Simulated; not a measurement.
A sheet of CaF₂ under strain

A free-standing layer, 3 atoms in a cell of 3.412 × 3.412 Å at 120° (1H type), 2.41 Å between its outer nuclei, built from a prototype, its stability not tested in these runs. The program: PBE+D3(BJ), PAW, 420 eV, 12×12×1 mesh. It is strained by x per cent equally along both axes, atoms relaxed; y is the tensile stress along x per length. The small cell can't ripple, as a free sheet would under compression.

| x (%) | y (N/m) |
| --- | --- |
| -4.0 | -3.55 |
| -2.0 | -1.67 |
| 0.0 | -0.01 |
| 2.0 | 1.41 |
| 4.0 | ? |
| 7.0 | 4.11 |

**Question.** Fit y = c1 x + c2 x² to the other rows, give the stiffness, and predict the missing row.

**Answer.** Least squares on the rows shown. y = 0.7772 x − 0.02725 x². The stiffness C11 + C12 is 100 c1 = 78 N/m, and the parabola would peak at x = 14 %, far outside the rows, so that is no strength. At x = 4.0 the fit asked for gives 2.67 N/m. The run gave 2.63 N/m, so the fit is 0.04 N/m too high, a small miss on the scale of the series.

Timing: 6 of the runs behind this (inputs of 3 atoms) needed 22 to 52 s of wall time each (median 27 s), on one thread of Arm Neoverse N1 or Intel Xeon 6975P-C (Granite Rapids). The hosts were shared with other jobs. The program was a development build.
